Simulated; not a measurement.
An input:

```yaml
crystal:
  lattice:
    - [5.0888867538, 0.0, 0.0]
    - [-2.5444433769, 4.4071052058, 0.0]
    - [0.0, 0.0, 3.1680529804]
  atoms:
    - { symbol: Zr, position: [1.0, 0.0, 0.0] }
    - { symbol: Zr, position: [0.3333333333, 0.6666666667, 0.5] }
    - { symbol: Zr, position: [0.6666666667, 0.3333333333, 0.5] }
hamiltonian:
  xc: rpbe
  pseudopotentials:
    kind: paw
    paw:
      Zr: "pseudopotentials/Zr.paw"
basis:
  ecutwfc: 420
  fft_grid_basis: typed
kpoints:
  mp_grid: { grid: [8, 8, 11], shift: [0, 0, 0] }
magnetization:
  spin_polarized: false
scf:
  occupations: { method: fermi_dirac, width: 0.1 }
  lower_state_search: "off"
output:
  stress: true
```

Terminal output

```
Engine: dft, x86_64-unknown-linux-gnu
Pseudopotentials: kind: paw
Pseudopotential: Zr, paw, valence charge 12, recommended cutoff 420 eV (normal) 
Functional definition: RPBE
  parameter kappa = 0.804
  parameter beta = 0.06672455060314922
  exchange = rpbe_x(kappa = kappa, mu = beta*pi^2/3)
  correlation = pbe_c(beta = beta)
Crystal: 3 atoms, lattice volume = 71.051 Å³
Basis set: ecut = 420 eV, 1385 PW (Γ)
Bands: 22, of which v1, the nominal top of the filled ones, is band 18 counted from 1 (17 counted from 0)
Symmetry: 24 space group operations
Space group: P6/mmm (ITA 191), of the structure as read, at distance tolerance 4.1e-5 Å
k-points: 60 of 704
Non-local potential: Zr, projectors of the file, l = 0: 3, l = 1: 2, l = 2: 2, l = 3: 2
PAW form: soft (Blöchl's): semilocal exchange-correlation on the pseudo side does not see the compensation charge
PAW frozen core: Zr, regenerated for the run's functional, and the local potential with it (the file was generated under x = pbe(κ = 0.804, μ = 0.2195149727645171), c = pbe(β = 0.06672455060314922))
PAW one-centre angular grid: Zr, 590 points (default); XC on 64 Gauss nodes
Initial density: superposition of atomic densities (neutral atoms: chi_scale 0, normalization atom), corrected by the library's trained network
Initial wavefunctions: pseudopotential atomic-orbital guess
Functional: x = rpbe, c = pbe(β = 0.06672455060314922)
SCF iter   1: F=—  HF=-12572.058118 eV  |F-HF|=—  |Δ(HF+E_count)|=         —  Δρ=8.66e-3  dr2=1.52e-1  ethr=1.77e-3  ⟨swp⟩=4.1  Hψ=4736  notcnv=0
SCF iter   2: F=—  HF=-12572.048190 eV  |F-HF|=—  |Δ(HF+E_count)|=   9.93e-3  Δρ=6.18e-3  dr2=8.09e-2  ethr=4.23e-4  ⟨swp⟩=1.0  Hψ=1800  notcnv=0
SCF iter   3: F=—  HF=-12572.038017 eV  |F-HF|=—  |Δ(HF+E_count)|=   1.02e-2  Δρ=9.84e-4  dr2=5.46e-4  ethr=2.25e-4  ⟨swp⟩=2.0  Hψ=1724  notcnv=0
SCF iter   4: F=—  HF=-12572.038180 eV  |F-HF|=—  |Δ(HF+E_count)|=   1.63e-4  Δρ=2.87e-4  dr2=1.57e-4  ethr=1.52e-6  ⟨swp⟩=2.0  Hψ=1693  notcnv=0
SCF iter   5: F=—  HF=-12572.038162 eV  |F-HF|=—  |Δ(HF+E_count)|=   1.80e-5  Δρ=7.68e-5  dr2=3.81e-6  ethr=4.37e-7  ⟨swp⟩=1.9  Hψ=1557  notcnv=0
SCF iter   6: F=—  HF=-12572.038161 eV  |F-HF|=—  |Δ(HF+E_count)|=   8.07e-7  Δρ=2.17e-5  dr2=3.88e-7  ethr=1.06e-8  ⟨swp⟩=2.9  Hψ=2585  notcnv=0
SCF iter   7: F=-12572.038161 eV  HF=-12572.038161 eV  |F-HF|=2.34e-9  |Δ(HF+E_count)|=   3.22e-8  Δρ=6.28e-6  dr2=1.45e-8  ethr=2.78e-10  ⟨swp⟩=4.0  Hψ=4244  notcnv=0
SCF 1 converged in 7 iterations: F = -12572.038161 eV  dr2 = 1.45e-8
SCF converged after 7 iterations
Free energy (F): -12572.038161 eV
Harris-Foulkes:  -12572.038161 eV  (|F-HF|=2.34e-9)
Internal energy: -12571.937291 eV  (E = F + TS)
E sigma→0 (E₀):  -12571.987726 eV
Entropy (-TS):   -0.100870 eV (-33.623 meV/atom)
Fermi energy:    13.667990 eV
--- Per-component energies (eV) ---
  E_band       = -300.424643
  E_kinetic    = 996.377391
  E_local      = -1911.221081  (includes V_loc(G=0)·N_el)
  E_nonlocal   = 238.948139
  E_hartree    = 592.995750
  E_xc         = -484.710568
  E_vxc        = -571.219932  (∫ρ·V_xc dr)
  E_paw        = -8881.816227  (= ΣΔE_a)
  E_vpaw       = -239.300332  (= ΣTr[D̂ρ^β])
  E_aug_tail   = 0.000074  (compensation charges beyond the density's cutoff)
  E_ewald      = -3122.277888
  E_core_change = -0.232882  (= ΣΔE_core)
  E_smearing   = -0.100870  (= −TS)
  E_closure    = 0.000000  (closes the sum)
  Σ components = -12572.038161   (vs F -12572.038161, Δ=0.00e0)
--- Stress (GPa, compression-positive) ---
        0.004829       0.000000       0.000000
        0.000000       0.004829       0.000000
        0.000000       0.000000       0.007643
  P = ⅓ Tr σ = 0.0058 GPa (0.058 kbar)
```

The RPBE equation of state behind this (3 atoms in its input) took 1.7 s on 2 threads of Intel Xeon Platinum 8488C (Sapphire Rapids). The host was shared with other jobs. The program was a development build.
